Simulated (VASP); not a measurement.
# PbSe in VASP: work function with PBE

Aim: the work function of PbSe with PBE.

Everything below comes from runs of VASP 6.6.1. Logs are shortened: lines on timing, memory, paths and dates and some standing lists are left out, and cuts for length are marked.

## (1) The slab as given

The cell holds a slab with vacuum, 10 atoms: a = 4.397 Å, b = 6.219 Å, c = 22.795 Å, α = 90.00°, β = 90.00°, γ = 90.00°.

The cell was built by a generator and needn't be a form met in nature.

## (2) Work function, PBE

File INCAR:

```
SYSTEM = PbSe
ALGO = Fast ; DIPOL = 0.5 0.5 0.500
EDIFF = 1E-7 ; ENCUT = 700
GGA = PE ; IDIPOL = 3
ISIF = 2 ; ISMEAR = 0
KPAR = 4 ; LASPH = .True.
LCHARG = .True. ; LDIPOL = .True.
LREAL = .False. ; LVACPOTAV = .True.
LVHAR = .True. ; LWAVE = .False.
NELM = 100 ; PREC = Accurate
SIGMA = 0.03
```

File KPOINTS:

```
k-points
0
Gamma
  6 4 1
  0 0 0
```

File POSCAR:

```
PbSe                                    
1.0
    4.3973132200      0.0000000000      0.0000000000
    0.0000000000      6.2187400000      0.0000000000
    0.0000000000      0.0000000000     22.7946396600
  Pb              Se            
     5     5
Direct
     0.0000000000000000    0.0000000000000000    0.3142502949882042
     0.5000000000000000    0.5000000000000000    0.3977206439181024
     0.0000000000000000    0.0000000000000000    0.5000000000000000
     0.5000000000000000    0.5000000000000000    0.6022748960818980
     0.0000000000000000    0.0000000000000000    0.6857497050117959
     0.0000000000000000    0.5000000000000000    0.3097395243103807
     0.5000000000000000    0.0000000000000000    0.3999174866963091
     0.0000000000000000    0.5000000000000000    0.5000000000000000
     0.5000000000000000    0.0000000000000000    0.6000780533036912
     0.0000000000000000    0.5000000000000000    0.6902604756896192
```

Potentials or basis: VASP PAW PBE potentials, release 64 (Pb_d, Se).

The run is started by

```
> cat potpaw_PBE.64/Pb_d/POTCAR potpaw_PBE.64/Se/POTCAR > POTCAR
> mpirun -np 4 vasp_std > vasp.out
```

OUTCAR:

```text
SYSTEM = PbSe
   EDIFF = 1E-7
   ENCUT = 700
   GGA = PE
   ISIF = 2
   ISMEAR = 0
   LASPH = .True.
   LREAL = .False.
   NELM = 100
   PREC = Accurate

 ion  position               nearest neighbor table
   1  0.000  0.000  0.314-   7 2.94   7 2.94   6 3.11   6 3.11
   2  0.500  0.500  0.398-   6 2.98   6 2.98   7 3.11   7 3.11   8 3.20   8 3.20
   3  0.000  0.000  0.500-   8 3.11   8 3.11   9 3.17   9 3.17   7 3.17   7 3.17
   4  0.500  0.500  0.602-  10 2.98  10 2.98   9 3.11   9 3.11   8 3.20   8 3.20
   5  0.000  0.000  0.686-   9 2.94   9 2.94  10 3.11  10 3.11
   6  0.000  0.500  0.310-   2 2.98   2 2.98   1 3.11   1 3.11
   7  0.500  0.000  0.400-   1 2.94   1 2.94   2 3.11   2 3.11   3 3.17   3 3.17
   8  0.000  0.500  0.500-   3 3.11   3 3.11   4 3.20   4 3.20   2 3.20   2 3.20
   9  0.500  0.000  0.600-   5 2.94   5 2.94   4 3.11   4 3.11   3 3.17   3 3.17
  10  0.000  0.500  0.690-   4 2.98   4 2.98   5 3.11   5 3.11

  LATTYP: Found a simple orthorhombic cell.
 ALAT       =     4.3973132200
 B/A-ratio  =     1.4142135638
 C/A-ratio  =     5.1837652948

  Lattice vectors:

 A1 = (   4.3973132200,   0.0000000000,   0.0000000000)
 A2 = (   0.0000000000,   6.2187400000,   0.0000000000)
 A3 = (   0.0000000000,   0.0000000000,  22.7946396600)

Analysis of symmetry for initial positions (statically):
=====================================================================
 Subroutine PRICEL returns:
 Original cell was already a primitive cell.

 Routine SETGRP: Setting up the symmetry group for a
 simple orthorhombic supercell.

 Subroutine GETGRP returns: Found  8 space group operations
 (whereof  8 operations were pure point group operations)
 out of a pool of  8 trial point group operations.

The static configuration has the point symmetry D_2h.

Analysis of symmetry for dynamics (positions and initial velocities):
=====================================================================
 Subroutine PRICEL returns:
 Original cell was already a primitive cell.

 Routine SETGRP: Setting up the symmetry group for a
 simple orthorhombic supercell.

 Subroutine GETGRP returns: Found  8 space group operations
 (whereof  8 operations were pure point group operations)
 out of a pool of  8 trial point group operations.

The dynamic configuration has the point symmetry D_2h.

 Subroutine INISYM returns: Found  8 space group operations
[... 112 lines left out ...]
   NUPDOWN=      -1.0000    fix difference up-down
   EMIN   =  10.00;   EMAX   =-10.00  energy-range for DOS
   EFERMI =   0.00;   METHOD = LEGACY
   ISMEAR =     0;   SIGMA  =   0.03  broadening in eV -4-tet -1-fermi 0-gaus
   EFERMI_NEDOS =   21; number of points for ismear=-14 and -15
   IALGO  =     68    algorithm
   IMIX   =      4    mixing-type and parameters
     AMIX     =   0.40;   BMIX     =  1.00
     AMIX_MAG =   1.60;   BMIX_MAG =  1.00
  volume/ion in A,a.u.               =      62.33       420.65
  Fermi-wavevector in a.u.,A,eV,Ry     =   0.889544  1.680994 10.766128  0.791288
  Thomas-Fermi vector in A             =   2.011118
   LORBIT       =      0    0 simple, 1 ext, 2 COOP (PROOUT), +10 PAW based schemes
   GGA     = PE    functional components
   LHFCALC =     F    Hartree Fock is set to
   AEXX    =    0.0000 exact exchange contribution
   IVDW    =     0    specifies the selected vdW correction
   LEPSILON=     F    determine dielectric tensor
   LRPA    =     F    only Hartree local field effects (RPA)
 non-spin polarized calculation
 RMM-DIIS sequential band-by-band and
 Gauss-broadening in eV      SIGMA  =   0.03
  energy-cutoff  :      700.00
  volume of cell :      623.34
 maximum number of plane-waves:     26323
 NGX is ok and might be reduce to    40
   NGX = 19   NGY = 27   NGZ = 99

 number of electron     100.0000010 magnetization

 dipolmoment           0.000000      0.000000      0.001578 electrons x Angstroem

 Free energy of the ion-electron system (eV)
  ---------------------------------------------------
  ext. energy  EPLUGINS =         0.00000000
  ---------------------------------------------------
  free energy    TOTEN  =       -39.58234092 eV

  energy without entropy =      -39.58233782  energy(sigma->0) =      -39.58233937

 E-fermi :  -0.0788     XC(G=0):  -5.0685

 val. band max:       -0.1569657102   @ k =   0.3333   0.5000   0.0000
 cond. band min:      -0.0044512454   @ k =   0.5000   0.5000   0.0000
 fundamental gap:      0.1525144647
 Fermi energy:        -0.0787943967

 k-point     1 :       0.0000    0.0000    0.0000
  band No.  band energies     occupation
      1     -17.4087      2.00000
      2     -17.4036      2.00000
      3     -17.3988      2.00000
      4     -17.3938      2.00000
      5     -17.3504      2.00000
      6     -17.3422      2.00000
[... 745 lines left out ...]
     59       2.9959      0.00000
     60       3.3230      0.00000

------------------------ aborting loop because EDIFF is reached ----------------------------------------

  FORCE on cell =-STRESS in cart. coord.  units (eV):
  Direction    XX          YY          ZZ          XY          YZ          ZX
  --------------------------------------------------------------------------------------
  -------------------------------------------------------------------------------------
  Total       -0.8223406     -3.3889283     -0.1560526      0.0000000      0.0000000      0.0000000
  in kB       -2.1136827     -8.7106473     -0.4011059      0.0000000      0.0000000      0.0000000
  external PRESSURE =      -3.7418120 kB  Pullay stress =       0.0000000 kB

 VOLUME and BASIS-vectors are now :
 -----------------------------------------------------------------------------
  energy-cutoff  :      700.00
  volume of cell :      623.34
      direct lattice vectors                 reciprocal lattice vectors
     4.397313220  0.000000000  0.000000000     0.227411592  0.000000000  0.000000000
     0.000000000  6.218740000  0.000000000     0.000000000  0.160804279  0.000000000
     0.000000000  0.000000000 22.794639660     0.000000000  0.000000000  0.043869963

 POSITION                                       TOTAL-FORCE (eV/Angst)
 -----------------------------------------------------------------------------------
      0.00000      0.00000      7.16322        -0.000000      0.000000      0.007826
      2.19866      3.10937      9.06590         0.000000     -0.000000      0.003534
      0.00000      0.00000     11.39732         0.000000     -0.000000      0.000000
      2.19866      3.10937     13.72864         0.000000     -0.000000     -0.003534
      0.00000      0.00000     15.63142         0.000000     -0.000000     -0.007826
      0.00000      3.10937      7.06040        -0.000000      0.000000      0.008054
      2.19866      0.00000      9.11598         0.000000     -0.000000     -0.000828
      0.00000      3.10937     11.39732         0.000000     -0.000000      0.000000
      2.19866      0.00000     13.67856         0.000000     -0.000000      0.000828
      0.00000      3.10937     15.73424         0.000000      0.000000     -0.008054
 -----------------------------------------------------------------------------------
    total drift:                               -0.000000      0.000000      0.216771

  FREE ENERGIE OF THE ION-ELECTRON SYSTEM (eV)
  ---------------------------------------------------
  free  energy   TOTEN  =       -39.5823409248 eV

  energy  without entropy=      -39.5823378194  energy(sigma->0) =      -39.58233937

 vacuum level on the upper side and lower side of the slab         4.331         4.321
```

Wall time 5.1 min (4 MPI ranks of Intel Xeon 6975P-C (Granite Rapids), shared host); peak memory 1.2 GiB.

Results:

- Free energy: -39.5823 eV
- Largest force: 0.008 eV/Å
- Band gap on the k mesh: 0.15 eV, indirect (least direct gap 0.23 eV)
- Ionisation potential of the upper face: 4.49 eV

Forces on the atoms (eV/Å):
```
Pb   0.000  0.000  0.008
Pb   0.000  0.000  0.004
Pb   0.000  0.000  0.000
Pb   0.000  0.000 -0.004
Pb   0.000  0.000 -0.008
Se   0.000  0.000  0.008
Se   0.000  0.000 -0.001
Se   0.000  0.000  0.000
Se   0.000  0.000  0.001
Se   0.000  0.000 -0.008
```

Levels at points of the mesh, in eV from the valence-band top:
```csv
k point,band 46,band 47,band 48,band 49,band 50,band 51,band 52,band 53,band 54,band 55
"(0.00, 0.00, 0.00)",-1.25,-0.99,-0.84,-0.76,-0.63,1.10,1.27,2.07,2.64,2.80
"(0.50, 0.00, 0.00)",-2.29,-1.39,-1.29,-0.94,-0.77,1.11,1.88,1.93,2.56,3.60
"(0.00, 0.50, 0.00)",-0.74,-0.72,-0.66,-0.33,-0.15,0.21,0.90,1.15,1.59,1.61
"(0.50, 0.50, 0.00)",-0.74,-0.48,-0.35,-0.29,-0.08,0.15,1.11,1.44,1.48,1.51
```

Caveat: spin-orbit coupling is left out, which as a rule narrows the gap of such compounds by several tenths of an eV.
